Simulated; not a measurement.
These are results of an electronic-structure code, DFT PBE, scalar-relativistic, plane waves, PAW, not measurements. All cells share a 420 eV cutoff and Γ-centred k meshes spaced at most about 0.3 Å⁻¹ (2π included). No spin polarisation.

These are static total energies at zero pressure.

Two relaxed structures of CaBe2O3:

A.

Space group Cmmm (No. 65). a = 5.571 Å, b = 8.341 Å, c = 2.954 Å, α = 90.00°, β = 90.00°, γ = 90.00°
```
atom  site  symmetry       x       y       z
  Ca    2a       mmm  0.0000  0.0000  0.0000
  Be    4j       m2m  0.5000  0.8621  0.5000
   O    4j       m2m  0.5000  0.3097  0.5000
   O    2b       mmm  0.5000  0.0000  0.0000
```

B.

Space group P4mm (No. 99). a = 3.344 Å, b = 3.344 Å, c = 6.492 Å, α = 90.00°, β = 90.00°, γ = 90.00°
```tsv
atom	site	symmetry	x	y	z
Ca	1a	4mm	0.0000	0.0000	0.5940
Be	1b	4mm	0.5000	0.5000	0.8837
Be	1a	4mm	0.0000	0.0000	0.9983
O	2c	2mm.	0.5000	0.0000	0.9582
O	1b	4mm	0.5000	0.5000	0.6075
```

Problem. Which is lower in energy, and by how much?

Solution. B is lower, by 147 meV/atom. A has space group Cmmm (No. 65), 11.4 Å³/atom and a gap of 1.74 eV on its mesh; B has space group P4mm (No. 99), 12.1 Å³/atom and a gap of 1.45 eV. Counting O atoms around Be and Ca (those within 1.25 times the shortest such distance or 1.15 times the sum of covalent radii; a plus sign parts nearer from farther groups; a slash parts the counts of unlike sites), A has Ca 4, Be 1 and B has Ca 4+4, Be 4/5. In A, Ca is surrounded by 4 O at 2.17 Å; around Be lie 1 O at 1.43 Å and 2 O at 1.87 Å; around O on a site of symmetry m2m lie 1 Be at 1.43 Å and 2 Ca at 2.17 Å; 1 more site not described. In B, around Ca lie 4 O at 2.37 Å, 1 Be at 2.63 Å and 4 O at 2.90 Å; around Be on its first site lie 5 O at 1.74–1.79 Å; O on a site of symmetry 2mm has 4 Be at 1.69–1.74 Å; 2 more sites not described. Both come from invented guesses.

No dispersion correction is applied, so the spacing and binding between layers, chains or molecules are poorly described (P4mm), and this can change margins and order among such cells. Kohn–Sham gaps at this level usually fall short of measured ones. Cells relaxed within their symmetry can be saddle points.
